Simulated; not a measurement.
Geometry optimisation: input, command and trajectory.

```yaml
crystal:
  lattice:
    - [6.1507504733, -0.7266891837, 0.1512445447]
    - [-0.7266891837, 6.4645231436, -0.0653347884]
    - [0.1512445447, -0.0653347884, 6.4078419244]
  atoms:
    - { symbol: Be, position: [0.5159075921, 0.9496904775, 0.9572651457] }
    - { symbol: Be, position: [0.4274761415, 0.5558579775, 0.9309460387] }
    - { symbol: Be, position: [0.7685270339, 0.1161484725, 0.194265085] }
    - { symbol: Be, position: [0.1344285356, 0.3551749663, 0.7510051607] }
    - { symbol: Mg, position: [0.5416302552, 0.0394415627, 0.5602956389] }
    - { symbol: Mg, position: [0.8886798446, 0.4424647353, 0.4734091276] }
    - { symbol: Mg, position: [0.2599563068, 0.7737948017, 0.2621415693] }
    - { symbol: Mg, position: [0.7376288219, 0.716633384, 0.2003938307] }
    - { symbol: Al, position: [0.0783691456, 0.0260881808, 0.9524890857] }
    - { symbol: Al, position: [0.0428410815, 0.0573084975, 0.4922908089] }
    - { symbol: Al, position: [0.4177384013, 0.2523889079, 0.2085058278] }
    - { symbol: Al, position: [0.7137675161, 0.3329492229, 0.87813813] }
    - { symbol: Zn, position: [0.0699069903, 0.4051996807, 0.0988119025] }
    - { symbol: Zn, position: [0.4543080207, 0.4893572831, 0.5452346701] }
    - { symbol: Zn, position: [0.1985832878, 0.7304624939, 0.7367071386] }
    - { symbol: Zn, position: [0.7619822565, 0.7562850947, 0.7452952702] }
  symmetry: { detect: false }
basis:
  ecutwfc: 420
kpoints:
  mp_grid: { grid: [4, 3, 3] }
hamiltonian:
  xc: pbe
scf:
  occupations: { method: gaussian, width: 0.1 }
  lower_state_search: "off"
output:
  forces: true
  stress: true
  eigenvalues: true
relax:
  adjacent_minimum: "off"
  f_tol: 0.04
  max_steps: 25
  cell: { stress_tol: 0.3 }
```

```bash
dft run input.yaml --threads 4 --pin off --max-ram 9216MiB --backend cpu --events-out ev --progress --plain --runs-dir out
```

Theory: DFT PBE, scalar-relativistic, plane waves, PAW.

Of 6 frames 5 are shown, positions in Å and forces in eV/Å; the SCF threshold varies from step to step. Steps run on the plane waves of an earlier cell, with a Pulay correction in the pressure. The basis is chosen afresh for the last frame, the zero of the energies, and at times for earlier ones too; energy and pressure can step there, also at an unchanged geometry. Where two frames share a geometry here, they differ by under 2 meV/atom and 0.3 GPa.

```xyz
16
Lattice="6.1508 -0.7267 0.1512 -0.7267 6.4645 -0.0653 0.1512 -0.0653 6.4078" Properties=species:S:1:pos:R:3:forces:R:3 pbc="T T T" step=1 free_energy_over_end_meV_per_atom=8.01 pressure_GPa=0.37
Be    2.6279    5.7018    6.1500   -0.0571    0.0261    0.0618
Be    2.3662    3.2219    5.9937   -0.0646   -0.1650    0.0553
Be    4.6720    0.1797    1.3535    0.0587    0.0453   -0.0508
Be    0.6823    2.1493    4.8094   -0.0802   -0.0916    0.0818
Mg    3.3875   -0.1752    3.6696    0.0124    0.0690    0.0241
Mg    5.2161    2.1836    3.1390    0.0016   -0.0587   -0.0994
Mg    1.0763    4.7962    1.6685    0.0150   -0.0256   -0.0529
Mg    4.0465    4.0836    1.3488   -0.0518   -0.0453   -0.0086
Al    0.6071    0.0495    6.1135    0.0851    0.3082   -0.0085
Al    0.2963    0.3072    3.1573   -0.0510    0.0182   -0.0053
Al    2.4175    1.3144    1.3828    0.1289    0.0651   -0.2340
Al    4.2811    1.5763    5.7132   -0.0117   -0.0836    0.1751
Zn    0.1505    2.5622    0.6173   -0.0222   -0.0408   -0.0639
Zn    2.5212    2.7977    3.5305   -0.0182    0.0317    0.0076
Zn    0.8020    4.5297    4.7030    0.0222   -0.1001    0.0700
Zn    4.2499    4.2866    4.8416    0.0329    0.0473    0.0477
16
Lattice="6.1122 -0.6903 0.2279 -0.6855 6.4451 -0.1258 0.2209 -0.1150 6.5319" Properties=species:S:1:pos:R:3:forces:R:3 pbc="T T T" step=2 free_energy_over_end_meV_per_atom=3.19 pressure_GPa=-0.19
Be    2.6948    5.6613    6.2698   -0.0329    0.0514   -0.0412
Be    2.4285    3.1447    6.0993    0.0168   -0.0627    0.0447
Be    4.6672    0.1986    1.4122    0.0389   -0.0676    0.0423
Be    0.7333    2.1001    4.8977   -0.1151    0.0092   -0.0657
Mg    3.3997   -0.1611    3.7979   -0.1217   -0.0125   -0.0776
Mg    5.2481    2.1689    3.2302    0.0448    0.0993    0.0160
Mg    1.1169    4.7782    1.6621   -0.0101    0.0617    0.0492
Mg    4.0360    4.0587    1.3614    0.1151   -0.0054    0.0204
Al    0.6977    0.0518    6.2162    0.1129    0.0200    0.0232
Al    0.3052    0.2794    3.2229    0.0534   -0.0735    0.0578
Al    2.4410    1.3541    1.3987   -0.0519   -0.0809    0.0415
Al    4.3434    1.5269    5.8766    0.0838   -0.0211   -0.0829
Zn    0.1567    2.5672    0.5929   -0.0588    0.0532   -0.0223
Zn    2.5768    2.7717    3.6169   -0.0591    0.0710   -0.0325
Zn    0.8883    4.4705    4.7941   -0.0278   -0.0924    0.0145
Zn    4.3102    4.2656    4.9720    0.0118    0.0502    0.0128
16
Lattice="6.0884 -0.6746 0.2357 -0.6659 6.4426 -0.1535 0.2249 -0.1414 6.5406" Properties=species:S:1:pos:R:3:forces:R:3 pbc="T T T" step=3 free_energy_over_end_meV_per_atom=1.49 pressure_GPa=-0.06
Be    2.6919    5.6531    6.2527   -0.0242    0.0227   -0.0359
Be    2.4364    3.1059    6.1024    0.0419   -0.0181    0.0087
Be    4.6684    0.1959    1.4193    0.0137   -0.0466    0.0239
Be    0.7255    2.0779    4.8892   -0.0656    0.0086   -0.0450
Mg    3.3484   -0.1650    3.7928   -0.0252    0.0237   -0.0136
Mg    5.2449    2.1817    3.2297    0.0208    0.0302    0.0320
Mg    1.1310    4.7832    1.6445    0.0266   -0.0067    0.0025
Mg    4.0726    4.0574    1.3432    0.0052    0.0034   -0.0042
Al    0.7275    0.0445    6.2229    0.0994   -0.0263    0.0034
Al    0.3015    0.2526    3.2471   -0.0138   -0.0382    0.0364
Al    2.4385    1.3507    1.3920   -0.0159   -0.0329    0.0603
Al    4.3432    1.4969    5.8696    0.0562   -0.0111   -0.0655
Zn    0.1555    2.5768    0.5779   -0.0512    0.0656    0.0017
Zn    2.5670    2.7775    3.6050   -0.0228    0.0539   -0.0378
Zn    0.8933    4.4353    4.7973   -0.0151   -0.0641    0.0244
Zn    4.3050    4.2680    4.9750   -0.0300    0.0359    0.0088
16
Lattice="6.0838 -0.6706 0.2870 -0.6615 6.4361 -0.1932 0.2739 -0.1750 6.5509" Properties=species:S:1:pos:R:3:forces:R:3 pbc="T T T" step=4 free_energy_over_end_meV_per_atom=0.49 pressure_GPa=-0.06
Be    2.7123    5.6419    6.2459    0.0688    0.0113   -0.0043
Be    2.5425    3.0125    6.0826   -0.0748   -0.0162   -0.0432
Be    4.6796    0.1629    1.4765   -0.0362    0.0441   -0.0394
Be    0.7943    1.9850    4.8250    0.0289   -0.0250    0.0578
Mg    3.2099   -0.0976    3.8863   -0.0144    0.0126   -0.0789
Mg    5.2846    2.1850    3.2752   -0.0242    0.0149   -0.0299
Mg    1.1972    4.7554    1.6293    0.0229    0.0113    0.0636
Mg    4.1365    4.0216    1.3051   -0.0232    0.0074    0.0165
Al    0.8618    0.0203    6.2576   -0.0259    0.0314   -0.0157
Al    0.2228    0.1762    3.2189    0.0064    0.0601   -0.0468
Al    2.4606    1.3571    1.4340    0.0009   -0.0125   -0.0156
Al    4.4474    1.4302    5.8998   -0.0320   -0.0685    0.0126
Zn    0.1578    2.5957    0.5319    0.0762   -0.0535    0.0537
Zn    2.5891    2.9020    3.5515    0.0195    0.0039    0.0326
Zn    0.8737    4.3117    4.9183    0.0209   -0.0001    0.0126
Zn    4.3195    4.3124    4.9963   -0.0137   -0.0212    0.0243
16
Lattice="6.0767 -0.6711 0.2678 -0.6612 6.4347 -0.1911 0.2538 -0.1752 6.5487" Properties=species:S:1:pos:R:3:forces:R:3 pbc="T T T" step=6 free_energy_over_end_meV_per_atom=0.00 pressure_GPa=0.06
Be    2.7017    5.6359    6.2289   -0.0041   -0.0134    0.0127
Be    2.5058    3.0094    6.0730    0.0006   -0.0180   -0.0058
Be    4.6664    0.1751    1.4490   -0.0036   -0.0139    0.0105
Be    0.7678    1.9904    4.8414    0.0186    0.0172    0.0083
Mg    3.2192   -0.1058    3.8461   -0.0045   -0.0068    0.0193
Mg    5.2604    2.1918    3.2594   -0.0054    0.0172   -0.0061
Mg    1.1913    4.7609    1.6331   -0.0286   -0.0155   -0.0040
Mg    4.1117    4.0299    1.3034    0.0140   -0.0034   -0.0001
Al    0.8319    0.0186    6.2480   -0.0093   -0.0109   -0.0133
Al    0.2252    0.1976    3.2122    0.0020    0.0065   -0.0296
Al    2.4559    1.3506    1.4202    0.0010    0.0215   -0.0207
Al    4.4182    1.4182    5.8839   -0.0158    0.0168    0.0158
Zn    0.1667    2.5854    0.5532    0.0159   -0.0147   -0.0006
Zn    2.5711    2.8783    3.5572    0.0034    0.0062   -0.0056
Zn    0.8694    4.3214    4.8998   -0.0032    0.0179    0.0174
Zn    4.2987    4.3005    4.9856    0.0189   -0.0067    0.0017
```

The run took 110 s on 4 threads of Intel(R) Xeon(R) Processor @ 2.50GHz (Skylake/Cascade Lake) (shared host), peak memory 0.9 GiB.

The k mesh is coarse.